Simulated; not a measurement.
# NiAs-type PtS

Method: PBE, scalar-relativistic; collinear spin; PAW, 420 eV, Γ-centred 10×10×6 mesh, 0.05 eV Gaussian smearing. The datasets are the program's generated set soft_2.

```
Pt S
1.0
     3.73894    0.00000    0.00000
    -1.86947    3.23802    0.00000
     0.00000    0.00000    5.57100
Pt S
2 2
Direct
  0.00000 0.00000 0.00000
  0.00000 0.00000 0.50000
  0.33333 0.66667 0.25000
  0.66667 0.33333 0.75000
```

The structure was built from a prototype; whether the compound forms in it isn't claimed.

Magnetic state: non-magnetic, site spin moments none.

The geometry was relaxed with PBE and stays fixed; the gap of the first row includes a band path, the others are on their meshes. A negative pressure means that the level wants a smaller cell.

| level | k-mesh | gap (eV) | P (GPa) | rough cost (core-min) |
| --- | --- | --- | --- | --- |
| PBE | 10×10×6 | metal | 0.0 | – |
| PBEsol | 10×10×6 | metal | -6.6 | – |
| LDA | 10×10×6 | metal | -9.6 | – |

Question: Give the gap and the pressure for r²SCAN (10×10×6, 500 eV).

Answer: Gap zero (metallic), pressure -2.7 GPa; cost about 20 core-seconds.

Question: And under PBE with spin–orbit coupling, moments started along [001] (10×10×6): gap, pressure?

Answer: Gap zero (metallic), pressure 0.3 GPa; cost roughly 40 core-seconds.

**Reading the ladder.**

To first order a pressure P at this geometry moves the equilibrium volume by ΔV/V ≈ P/B0, with B0 = 144 GPa from PBE's equation of state: r²SCAN −2.66/144.2 = −1.8 %, about 16.6 Å³/atom; PBEsol −6.55/144.2 = −4.5 %, about 16.1 Å³/atom; LDA −9.57/144.2 = −6.6 %, about 15.7 Å³/atom (from 16.86). These are estimates, not relaxations, and those over 6 % overshoot where the cell shrinks, since it stiffens.

The pressures rise from LDA over PBEsol to PBE. The gradient terms favour an uneven density and so weaken the binding; PBEsol's are smaller than PBE's, and LDA has none.

Pressures are a third of the stress tensor's trace; costs are rough, on shared cores (AMD EPYC 9R45 96-Core Processor (Zen 5)).
